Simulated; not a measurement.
Al2InN3, ordered on the zincblende lattice (P3m1) with 6 atoms a cell, relaxed with r2SCAN. It is trigonal, P3m1 (No. 156); conventional cell a = 3.227 Å, c = 8.024 Å, 12.06 Å³ an atom. Al has 4 N at 1.85–1.96 Å; Al has 4 N at 1.89–1.95 Å; In has 4 N at 2.08–2.18 Å; N has 4 Al at 1.89–1.96 Å; N has 3 Al at 1.95 Å and 1 In at 2.18 Å; N has 1 Al at 1.85 Å and 3 In at 2.08 Å.

```cif
data_structure
_symmetry_space_group_name_H-M 'P3m1'
_symmetry_Int_Tables_number 156
_cell_length_a 3.2267
_cell_length_b 3.2267
_cell_length_c 8.0239
_cell_angle_alpha 90.000
_cell_angle_beta 90.000
_cell_angle_gamma 120.000
_cell_volume 72.35
loop_
_atom_site_label
_atom_site_type_symbol
_atom_site_symmetry_multiplicity
_atom_site_Wyckoff_symbol
_atom_site_fract_x
_atom_site_fract_y
_atom_site_fract_z
_atom_site_occupancy
Al1 Al 1 a 0.00000 0.00000 0.98991 1
Al2 Al 1 c 0.66667 0.33333 0.67984 1
In1 In 1 b 0.33333 0.66667 0.33650 1
N1 N 1 c 0.66667 0.33333 0.91495 1
N2 N 1 b 0.33333 0.66667 0.60781 1
N3 N 1 a 0.00000 0.00000 0.22100 1
```

4 runs of a plane-wave code on this cell differ in the functional (and in the settings that go with it). Levels are in eV from each run's valence top; v1 is the last filled band, c1 the first empty one.

Run A, mean stress -1.1 GPa (compression positive):

| point | v2 | v1 | c1 | c2 |
| --- | --- | --- | --- | --- |
| Γ | 0.00 | 0.00 | 3.03 | 6.63 |
| M | -2.06 | -1.27 | 4.21 | 7.10 |
| K | -1.97 | -1.92 | 6.20 | 6.89 |
| A | -0.02 | -0.02 | 4.18 | 5.57 |
| L | -1.52 | -1.08 | 5.19 | 5.80 |
| H | -2.57 | -2.56 | 6.55 | 7.39 |

Run B, mean stress +4.3 GPa (compression positive):

| point | v2 | v1 | c1 | c2 |
| --- | --- | --- | --- | --- |
| Γ | 0.00 | 0.00 | 1.20 | 4.54 |
| M | -1.88 | -1.16 | 2.42 | 4.99 |
| K | -1.86 | -1.74 | 4.34 | 4.88 |
| A | -0.02 | -0.02 | 2.31 | 3.59 |
| L | -1.42 | -0.98 | 3.33 | 3.89 |
| H | -2.44 | -2.36 | 4.67 | 5.35 |

Run C, mean stress -1.0 GPa (compression positive):

| point | v2 | v1 | c1 | c2 |
| --- | --- | --- | --- | --- |
| Γ | 0.00 | 0.00 | 2.32 | 5.89 |
| M | -2.04 | -1.26 | 3.48 | 6.35 |
| K | -1.96 | -1.91 | 5.47 | 6.15 |
| A | -0.02 | -0.02 | 3.44 | 4.84 |
| L | -1.51 | -1.07 | 4.46 | 5.06 |
| H | -2.56 | -2.54 | 5.81 | 6.64 |

Run D, mean stress 0.0 GPa (compression positive):

| point | v2 | v1 | c1 | c2 |
| --- | --- | --- | --- | --- |
| Γ | 0.00 | 0.00 | 1.59 | 5.12 |
| M | -1.96 | -1.19 | 2.88 | 5.52 |
| K | -1.92 | -1.80 | 4.80 | 5.43 |
| A | -0.02 | -0.02 | 2.67 | 4.14 |
| L | -1.47 | -1.02 | 3.82 | 4.40 |
| H | -2.49 | -2.41 | 5.11 | 5.96 |

Task: Match the runs to PBE, r2SCAN, HSE06, PBE0.

Result: A is PBE0, B is PBE, C is HSE06, D is r2SCAN. In order of the gap: PBE 1.20, r2SCAN 1.59, HSE06 2.32, PBE0 3.03 eV. The stress vanishes for r2SCAN, which relaxed the cell.

(Calculated; spin-unpolarised; the phase may be known or hypothetical.)

The runs are scalar-relativistic, without spin-orbit coupling.

The program warns that its thresholds are loose for a hybrid's stress.

The meshes of the hybrids are coarse, so their gaps aren't converged to the digits shown.

Wall times with 6 atoms in the input: PBE band structure, 5.3 s; r2SCAN single point, 9.6 s; r2SCAN relaxation, 32 s; PBE relaxation, 40 s; HSE06 single point, 48 s; PBE0 single point, 51 s. They ran on 4 threads of Arm Neoverse V1. Launch command: `dft run input.yaml --threads 4 --pin off --max-ram 6451MiB --backend cpu --events-out ev --progress --plain --runs-dir out`. This isn't a like-for-like benchmark. The hosts were shared with other jobs. The program was a development build.
